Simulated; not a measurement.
Equation of state of nickel, diamond

Method: DFT, BLYP, plane waves (420 eV) with PAW, scalar-relativistic. (PAW data from PBE, frozen cores regenerated.)

The cell is scaled uniformly from the relaxed one, with fractional coordinates and shape fixed. Energies are extrapolated to zero smearing, pressures are those at the given smearing. Magnetic state: ferromagnetic.

```tsv
V (Å³/atom)	E − E₀ (meV/atom)	P (GPa)	sphere moment (μB)
15.376	76.1	13.43	0.79
16.075	30.6	7.86	0.80
16.774	6.7	3.46	0.81
17.473	0.0	-0.02	0.82
18.172	6.8	-2.76	0.83
18.871	24.2	-4.91	0.84
19.570	49.9	-6.58	0.85
```

Task: Fit a third-order Birch-Murnaghan equation.

Result: V₀ = 17.44 Å³/atom, B₀ = 78 GPa, B₀′ = 4.9.

Time and hardware: 7 timed runs behind this (BLYP equation of state) took 2.9 to 4.9 s of wall time each (median 4 s), on 2 threads of Arm Neoverse V2. Shared hosts; development build.
